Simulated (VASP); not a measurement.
# MgTe in VASP: one cell, several levels of theory

Aim: gap, levels, forces and stress of rocksalt MgTe, under -1.0 % strain along x alone at fixed geometry. Runs: PBE, r2SCAN. The results are then set beside those of the unnamed code for the same cell. This is a trial cell built on a prototype, not taken from a measured structure, and it needn't be the compound's ground state.

The runs shown are made with VASP 6.6.1. PAW datasets, plane waves. Simulation only: spin-unpolarised, and no claim that this is the phase found in nature.

### 1 Starting point

The cell comes from an earlier relaxation with r2SCAN in another program, then strained, with the atoms relaxed again.

It is tetragonal, I4/mmm (No. 139); conventional cell a = 4.208 Å, c = 5.891 Å, 26.08 Å³ an atom. Mg has 6 Te at 2.95–2.98 Å; Te has 6 Mg at 2.95–2.98 Å.

The structure in full:

```cif
data_structure
_symmetry_space_group_name_H-M 'I4/mmm'
_symmetry_Int_Tables_number 139
_cell_length_a 4.2079
_cell_length_b 4.2079
_cell_length_c 5.8913
_cell_angle_alpha 90.000
_cell_angle_beta 90.000
_cell_angle_gamma 90.000
_cell_volume 104.31
loop_
_atom_site_label
_atom_site_type_symbol
_atom_site_symmetry_multiplicity
_atom_site_Wyckoff_symbol
_atom_site_fract_x
_atom_site_fract_y
_atom_site_fract_z
_atom_site_occupancy
Mg1 Mg 2 a 0.00000 0.00000 0.00000 1
Te1 Te 2 b 0.00000 0.00000 0.50000 1
```

### 2 Single point with PBE

The input, INCAR:

```
ENCUT = 520.000000
SIGMA = 0.020000
EDIFF = 1.00e-07
GGA = PE
PREC = Accurate
IBRION = -1
ISIF = 2
ISMEAR = -1
NBANDS = 11
NELM = 120
NSW = 0
LASPH = .TRUE.
LCHARG = .FALSE.
LWAVE = .FALSE.
LREAL = .FALSE.
```

The input, KPOINTS:

```
KPOINTS created by Atomic Simulation Environment
0
Gamma
8 8 8
0 0 0
```

The input, KPOINTS_OPT:

```
special points
8
Reciprocal
0.0000000000 0.0000000000 0.0000000000 1
0.5000000000 0.0000000000 0.5000000000 1
0.6250000000 0.2500000000 0.6250000000 1
0.3750000000 0.3750000000 0.7500000000 1
0.5000000000 0.5000000000 0.5000000000 1
0.5000000000 0.2500000000 0.7500000000 1
0.0000000000 -0.0546880000 0.0546880000 1
0.0000000000 0.5000000000 0.5000000000 1
```

The input, POSCAR:

```
Mg Te
 1.0000000000000000
     0.0000000000000000    2.9754042787000001    2.9754042787000001
     2.9456502359000001    0.0000000000000000    2.9754042787000001
     2.9456502359000001    2.9754042787000001    0.0000000000000000
 Mg  Te
   1   1
Cartesian
  0.0000000000000000  0.0000000000000000  0.0000000000000000
  2.9456502359000001  2.9754042787000001  2.9754042787000001
```

Potentials: the recommended PBE PAW datasets, 8 valence electrons in the neutral cell.

The run is started by

```console
> mpirun -np 1 vasp_std
```

Standard output, without the iteration lines:

```text
POSCAR found type information on POSCAR MgTe
 POSCAR found :  2 types and       2 ions
 LDA part: xc-table for (Slater+PW92), standard interpolation
 POSCAR, INCAR and KPOINTS ok, starting setup
 FFT: planning ... GRIDC
 FFT: planning ... GRID_SOFT
 FFT: planning ... GRID
 WAVECAR not read
 entering main loop
 Start KPOINTS_OPT (optional k-point list driver)
k-point batch [1-8\8]
```

OSZICAR:

```text
N       E                     dE             d eps       ncg     rms          rms(c)
DAV:   1     0.201372915054E+02    0.20137E+02   -0.31283E+03  1306   0.562E+02
DAV:   2    -0.518903118031E+01   -0.25326E+02   -0.23833E+02  1574   0.820E+01
DAV:   3    -0.646116442987E+01   -0.12721E+01   -0.12699E+01  1672   0.197E+01
DAV:   4    -0.647424198184E+01   -0.13078E-01   -0.13077E-01  1521   0.240E+00
DAV:   5    -0.647448962895E+01   -0.24765E-03   -0.24765E-03  1605   0.314E-01    0.328E+00
DAV:   6    -0.630842209279E+01    0.16607E+00   -0.23760E-01  1403   0.174E+00    0.217E+00
DAV:   7    -0.627064952101E+01    0.37773E-01   -0.18090E-01  1436   0.159E+00    0.872E-01
DAV:   8    -0.627001813730E+01    0.63138E-03   -0.85253E-03  1467   0.455E-01    0.185E-01
DAV:   9    -0.627003917656E+01   -0.21039E-04   -0.26472E-04  1537   0.971E-02    0.716E-02
DAV:  10    -0.627004248871E+01   -0.33121E-05   -0.23099E-05  1491   0.245E-02    0.134E-02
DAV:  11    -0.627004342668E+01   -0.93796E-06   -0.36633E-06  1547   0.100E-02    0.135E-02
DAV:  12    -0.627004281162E+01    0.61505E-06   -0.12650E-07  1463   0.212E-03    0.387E-03
DAV:  13    -0.627004272845E+01    0.83169E-07   -0.23131E-07  1282   0.171E-03
   1 F= -.62700427E+01 E0= -.62700426E+01  d E =-.233040E-06
       N       E                     dE             ncg
DAV:   1     0.662902337500E+03   -0.13384E+04      176
DAV:   2     0.443244483596E+03   -0.21966E+03      211
DAV:   3     0.432944417079E+03   -0.10300E+02      242
DAV:   4     0.432865212975E+03   -0.79204E-01      226
DAV:   5     0.432863886330E+03   -0.13266E-02      225
DAV:   6     0.432863850620E+03   -0.35710E-04      228
DAV:   7     0.432863849533E+03   -0.10872E-05      216
DAV:   8     0.432863849497E+03   -0.35739E-07      202
```

The lines after F= are the extra pass for the points of KPOINTS_OPT, at fixed density; their E is not a total energy.

OUTCAR, selected sections:

```text
k-points           NKPTS =     59   k-points in BZ     NKDIM =     59   number of bands    NBANDS=     11

   NELECT =       8.0000    total number of electrons

   dimension x,y,z NGX =    32 NGY =   32 NGZ =   32
   dimension x,y,z NGXF=    64 NGYF=   64 NGZF=   64

  energy-cutoff  :      520.00
  volume of cell :       52.16
      direct lattice vectors                 reciprocal lattice vectors
     0.000000000  2.975404279  2.975404279    -0.169741809  0.168044391  0.168044391
     2.945650236  0.000000000  2.975404279     0.169741809 -0.168044391  0.168044391
     2.945650236  2.975404279  0.000000000     0.169741809  0.168044391 -0.168044391

 k-points in reciprocal lattice and weights: KPOINTS created by Atomic Simulation Env
   0.00000000  0.00000000  0.00000000       0.002
   0.12500000  0.00000000  0.00000000       0.016
   0.25000000  0.00000000  0.00000000       0.016
   0.37500000  0.00000000  0.00000000       0.016
   0.50000000  0.00000000  0.00000000       0.008
   0.12500000  0.12500000  0.00000000       0.008
   0.25000000  0.12500000  0.00000000       0.031
   0.37500000  0.12500000  0.00000000       0.031
[... 51 more k-points ...]

 E-fermi :   4.8601

 k-point     1 :       0.0000    0.0000    0.0000
  band No.  band energies     occupation
      1      -6.8256      2.00000
      2       4.5975      2.00000
      3       4.6575      1.99992
      4       4.6575      1.99992
      5       6.8717      0.00000
      6      10.6045      0.00000
      7      10.6045      0.00000
      8      10.6880      0.00000
      9      12.7974      0.00000
     10      12.9237      0.00000
     11      12.9237      0.00000

 k-point     2 :       0.1250    0.0000    0.0000
  band No.  band energies     occupation
      1      -6.6948      2.00000
      2       3.4166      2.00000
      3       4.5328      2.00000
      4       4.5586      2.00000
      5       7.7535      0.00000
      6      10.4699      0.00000
      7      10.7544      0.00000
      8      10.8343      0.00000
      9      11.5638      0.00000
     10      11.6439      0.00000
     11      12.6124      0.00000

 k-point     3 :       0.2500    0.0000    0.0000
  band No.  band energies     occupation
      1      -6.3379      2.00000
      2       1.6623      2.00000
      3       4.3484      2.00000
      4       4.3502      2.00000
      5       8.0967      0.00000
      6       9.9569      0.00000
      7      10.0601      0.00000
      8      11.1651      0.00000
      9      12.1300      0.00000
     10      12.3447      0.00000
     11      12.3468      0.00000

 k-point     4 :       0.3750    0.0000    0.0000
  band No.  band energies     occupation
      1      -5.8949      2.00000
      2       0.2913      2.00000
      3       4.1688      2.00000
      4       4.1944      2.00000
      5       7.9112      0.00000
      6       9.2741      0.00000
      7       9.3641      0.00000
      8      10.9505      0.00000
      9      13.6320      0.00000
     10      13.9780      0.00000
     11      14.0104      0.00000

 k-point     5 :       0.5000    0.0000    0.0000
  band No.  band energies     occupation
      1      -5.6709      2.00000
      2      -0.2526      2.00000
      3       4.1015      2.00000
      4       4.1361      2.00000
      5       7.8227      0.00000
      6       9.0388      0.00000
      7       9.1236      0.00000
      8      10.7429      0.00000
      9      14.9884      0.00000
     10      15.7652      0.00000
     11      15.8140      0.00000

 k-point     6 :       0.1250    0.1250    0.0000
  band No.  band energies     occupation
      1      -6.6531      2.00000
      2       3.5192      2.00000
      3       4.2181      2.00000
      4       4.2875      2.00000
      5       8.1504      0.00000
      6       9.7582      0.00000
      7      10.2346      0.00000
      8      11.3062      0.00000
      9      11.3272      0.00000
     10      13.1073      0.00000
     11      13.3701      0.00000

 k-point     7 :       0.2500    0.1250    0.0000
  band No.  band energies     occupation
      1      -6.3730      2.00000
      2       2.1804      2.00000
      3       3.9547      2.00000
      4       4.0639      2.00000
      5       8.3684      0.00000
      6       9.4988      0.00000
      7       9.8825      0.00000
      8      11.2336      0.00000
      9      12.2494      0.00000
     10      13.1207      0.00000
     11      13.3226      0.00000

[... the tables of k-points 8 to 59 left out ...]

  Total        0.4964164      0.2571660      0.2571660      0.0000000      0.0000000     -0.0000000
  in kB       15.2494290      7.8998893      7.8998893      0.0000000      0.0000000     -0.0000000
  external PRESSURE =      10.3497358 kB  Pullay stress =       0.0000000 kB

 POSITION                                       TOTAL-FORCE (eV/Angst)
 -----------------------------------------------------------------------------------
      0.00000      0.00000      0.00000         0.000000      0.000000     -0.000000
      2.94565      2.97540      2.97540         0.000000      0.000000      0.000000
 -----------------------------------------------------------------------------------
    total drift:                               -0.000000     -0.000000      0.000000

  FREE ENERGIE OF THE ION-ELECTRON SYSTEM (eV)
  ---------------------------------------------------
  free  energy   TOTEN  =        -6.2700427285 eV

  energy  without entropy=       -6.2700424954  energy(sigma->0) =       -6.27004261
```

Hardware: 1 MPI rank of Intel Xeon Platinum 8488C, shared host.

The levels at the points of KPOINTS_OPT are read from vasprun.xml.

Near the gap, in eV above the top of the last filled band v; c is the band after it:

```tsv
point	v−1	v	c	c+1
Γ	0.00	0.00	2.21	5.94
X	-1.89	-1.80	0.44	3.06
U	-3.44	-1.47	1.73	5.22
K	-3.44	-1.47	1.73	5.22
L	-0.56	-0.52	3.16	4.38
W	-3.27	-2.84	3.32	5.33
```

Gap with PBE: 0.38 eV, valence top at (0.00, -0.05, 0.05), conduction bottom at (0.00, 0.50, 0.50). Least direct gap: 2.21 eV. The pressure is 1.03 GPa; the forces vanish within 0.01 eV/Å.

### 3 Single point with r2SCAN

The input, INCAR:

```
ENCUT = 520.000000
SIGMA = 0.010000
EDIFF = 1.00e-07
ALGO = Normal
METAGGA = R2SCAN
PREC = Accurate
IBRION = -1
ISIF = 2
ISMEAR = 0
NBANDS = 11
NELM = 120
NSW = 0
LASPH = .TRUE.
LCHARG = .FALSE.
LWAVE = .FALSE.
LREAL = .FALSE.
```

KPOINTS is that of step 2.

KPOINTS_OPT is that of step 2.

POSCAR is that of step 2.

The run is started by

```console
> mpirun -np 1 vasp_std
```

Standard output, without the iteration lines:

```text
POSCAR found type information on POSCAR MgTe
 POSCAR found :  2 types and       2 ions
 -----------------------------------------------------------------------------
|                                                                             |
|                                                                             |
|     You enforced a specific xc type in the INCAR file but a different       |
|     I HOPE YOU KNOW WHAT YOU ARE DOING!                                     |
|                                                                             |
 -----------------------------------------------------------------------------

 LDA part: xc-table for (None), standard interpolation
 POSCAR, INCAR and KPOINTS ok, starting setup
 FFT: planning ... GRIDC
 FFT: planning ... GRID_SOFT
 FFT: planning ... GRID
 WAVECAR not read
 entering main loop
 Start KPOINTS_OPT (optional k-point list driver)
k-point batch [1-8\8]
```

OSZICAR:

```text
N       E                     dE             d eps       ncg     rms          rms(c)
DAV:   1    -0.496619540676E+01   -0.49662E+01   -0.32339E+03  1314   0.581E+02
DAV:   2    -0.312820992196E+02   -0.26316E+02   -0.24697E+02  1574   0.858E+01
DAV:   3    -0.325800057840E+02   -0.12979E+01   -0.12957E+01  1683   0.204E+01
DAV:   4    -0.325918673286E+02   -0.11862E-01   -0.11861E-01  1518   0.235E+00
DAV:   5    -0.325920725017E+02   -0.20517E-03   -0.20517E-03  1583   0.298E-01    0.363E+00
DAV:   6    -0.315272097650E+02    0.10649E+01   -0.46106E-01  1388   0.358E+00    0.308E+00
DAV:   7    -0.315273123514E+02   -0.10259E-03   -0.19248E-01  1429   0.210E+00    0.139E+00
DAV:   8    -0.315288916702E+02   -0.15793E-02   -0.51890E-03  1520   0.486E-01    0.361E-01
DAV:   9    -0.315288608828E+02    0.30787E-04   -0.60475E-04  1517   0.151E-01    0.138E-01
DAV:  10    -0.315288773246E+02   -0.16442E-04   -0.16366E-05  1486   0.322E-02    0.615E-02
DAV:  11    -0.315288846882E+02   -0.73635E-05   -0.89843E-06  1476   0.161E-02    0.790E-03
DAV:  12    -0.315288835770E+02    0.11112E-05   -0.42911E-07  1496   0.390E-03    0.475E-03
DAV:  13    -0.315288835510E+02    0.25957E-07   -0.21089E-08   802   0.870E-04
   1 F= -.31528884E+02 E0= -.31528884E+02  d E =-.111503E-20
       N       E                     dE             ncg
DAV:   1     0.658628016433E+03   -0.13427E+04      176
DAV:   2     0.425013283769E+03   -0.23361E+03      211
DAV:   3     0.414494590745E+03   -0.10519E+02      228
DAV:   4     0.414405865978E+03   -0.88725E-01      220
DAV:   5     0.414404292744E+03   -0.15732E-02      231
DAV:   6     0.414404258080E+03   -0.34664E-04      220
DAV:   7     0.414404256921E+03   -0.11585E-05      230
DAV:   8     0.414404256881E+03   -0.39823E-07      201
```

From OUTCAR:

```text
k-points           NKPTS =     59   k-points in BZ     NKDIM =     59   number of bands    NBANDS=     11

   NELECT =       8.0000    total number of electrons

   dimension x,y,z NGX =    32 NGY =   32 NGZ =   32
   dimension x,y,z NGXF=    64 NGYF=   64 NGZF=   64

  energy-cutoff  :      520.00
  volume of cell :       52.16
      direct lattice vectors                 reciprocal lattice vectors
     0.000000000  2.975404279  2.975404279    -0.169741809  0.168044391  0.168044391
     2.945650236  0.000000000  2.975404279     0.169741809 -0.168044391  0.168044391
     2.945650236  2.975404279  0.000000000     0.169741809  0.168044391 -0.168044391

 k-points in reciprocal lattice and weights: KPOINTS created by Atomic Simulation Env
   0.00000000  0.00000000  0.00000000       0.002
   0.12500000  0.00000000  0.00000000       0.016
   0.25000000  0.00000000  0.00000000       0.016
   0.37500000  0.00000000  0.00000000       0.016
   0.50000000  0.00000000  0.00000000       0.008
   0.12500000  0.12500000  0.00000000       0.008
   0.25000000  0.12500000  0.00000000       0.031
   0.37500000  0.12500000  0.00000000       0.031
[... 51 more k-points ...]

 E-fermi :   4.5345

 k-point     1 :       0.0000    0.0000    0.0000
  band No.  band energies     occupation
      1      -7.3858      2.00000
      2       4.4122      2.00000
      3       4.4732      2.00000
      4       4.4732      2.00000
      5       7.5667      0.00000
      6      10.9274      0.00000
      7      10.9274      0.00000
      8      11.0154      0.00000
      9      13.0820      0.00000
     10      13.2203      0.00000
     11      13.5813      0.00000

 k-point     2 :       0.1250    0.0000    0.0000
  band No.  band energies     occupation
      1      -7.2483      2.00000
      2       3.3003      2.00000
      3       4.3435      2.00000
      4       4.3695      2.00000
      5       8.3617      0.00000
      6      10.8513      0.00000
      7      11.0926      0.00000
      8      11.1744      0.00000
      9      11.9539      0.00000
     10      12.0375      0.00000
     11      13.2744      0.00000

 k-point     3 :       0.2500    0.0000    0.0000
  band No.  band energies     occupation
      1      -6.8731      2.00000
      2       1.5033      2.00000
      3       4.1476      2.00000
      4       4.1498      2.00000
      5       8.6038      0.00000
      6      10.2867      0.00000
      7      10.3931      0.00000
      8      11.7545      0.00000
      9      12.7435      0.00000
     10      12.7607      0.00000
     11      12.7795      0.00000

 k-point     4 :       0.3750    0.0000    0.0000
  band No.  band energies     occupation
      1      -6.4071      2.00000
      2       0.0727      2.00000
      3       3.9563      2.00000
      4       3.9828      2.00000
      5       8.3681      0.00000
      6       9.5810      0.00000
      7       9.6736      0.00000
      8      11.6116      0.00000
      9      14.3425      0.00000
     10      14.4899      0.00000
     11      14.5193      0.00000

 k-point     5 :       0.5000    0.0000    0.0000
  band No.  band energies     occupation
      1      -6.1712      2.00000
      2      -0.4973      2.00000
      3       3.8840      2.00000
      4       3.9199      2.00000
      5       8.2668      0.00000
      6       9.3376      0.00000
      7       9.4250      0.00000
      8      11.4037      0.00000
      9      15.8302      0.00000
     10      16.5182      0.00000
     11      16.5690      0.00000

 k-point     6 :       0.1250    0.1250    0.0000
  band No.  band energies     occupation
      1      -7.2044      2.00000
      2       3.4273      2.00000
      3       4.0266      2.00000
      4       4.0975      2.00000
      5       8.7321      0.00000
      6      10.0942      0.00000
      7      10.6411      0.00000
      8      11.6661      0.00000
      9      11.6952      0.00000
     10      13.4035      0.00000
     11      14.0326      0.00000

 k-point     7 :       0.2500    0.1250    0.0000
  band No.  band energies     occupation
      1      -6.9098      2.00000
      2       2.0440      2.00000
      3       3.7551      2.00000
      4       3.8766      2.00000
      5       8.8089      0.00000
      6       9.8777      0.00000
      7      10.3333      0.00000
      8      11.6075      0.00000
      9      12.7594      0.00000
     10      13.5475      0.00000
     11      13.9560      0.00000

[... the tables of k-points 8 to 59 left out ...]

  Total        0.2690740      0.0361456      0.0361456      0.0000000      0.0000000     -0.0000000
  in kB        8.2656925      1.1103566      1.1103566      0.0000000      0.0000000     -0.0000000
  external PRESSURE =       3.4954686 kB  Pullay stress =       0.0000000 kB

 POSITION                                       TOTAL-FORCE (eV/Angst)
 -----------------------------------------------------------------------------------
      0.00000      0.00000      0.00000         0.000000      0.000000     -0.000000
      2.94565      2.97540      2.97540        -0.000000     -0.000000      0.000000
 -----------------------------------------------------------------------------------
    total drift:                               -0.000000     -0.000000      0.000000

  FREE ENERGIE OF THE ION-ELECTRON SYSTEM (eV)
  ---------------------------------------------------
  free  energy   TOTEN  =       -31.5288835510 eV

  energy  without entropy=      -31.5288835510  energy(sigma->0) =      -31.52888355
```

Hardware: 1 MPI rank of Intel Xeon Platinum 8488C, shared host.

The levels at the points of KPOINTS_OPT are read from vasprun.xml.

Levels at the named points, in eV from the top of band v (v: the last filled band by count, c: the next):

```tsv
point	v−1	v	c	c+1
Γ	0.00	0.00	3.09	6.45
X	-1.94	-1.85	0.96	3.53
U	-3.46	-1.51	2.25	5.76
K	-3.46	-1.51	2.25	5.76
L	-0.59	-0.55	3.79	4.86
W	-3.33	-2.81	3.81	5.95
```

r2SCAN gives an indirect gap of 0.91 eV, from Γ to (0.00, 0.50, 0.50); the least direct gap is 2.81 eV. The pressure is 0.35 GPa; the forces vanish within 0.01 eV/Å.

### 4 Summary

```
 level  gap (eV)  pressure (GPa)  unnamed: gap (eV)  unnamed: pressure (GPa)
   PBE      0.38            1.03              0.40                    1.09
r2SCAN      0.91            0.35              0.95                    0.48
```

The gap spans 0.38 eV (PBE) to 0.91 eV (r2SCAN). Spin-orbit coupling is left out, though the cell holds Te (Z = 52); in an element this heavy it can shift bands and gaps by tenths of an eV. At this one volume the pressure spans 0.3 GPa (r2SCAN) to 1.0 GPa (PBE): PBE wants the largest cell and r2SCAN the smallest. The two programs agree on the gap within 0.05 eV, far less than the spread between functionals. Datasets and cutoffs are each program's own. VASP's cell holds 8 valence electrons and the unnamed code's 26.

Wall times with 2 atoms in the input: PBE single point, 33 s; r2SCAN single point, 80 s. They ran on one MPI rank of Intel Xeon Platinum 8488C. This isn't a like-for-like benchmark. The machines were shared, so the times are rough.
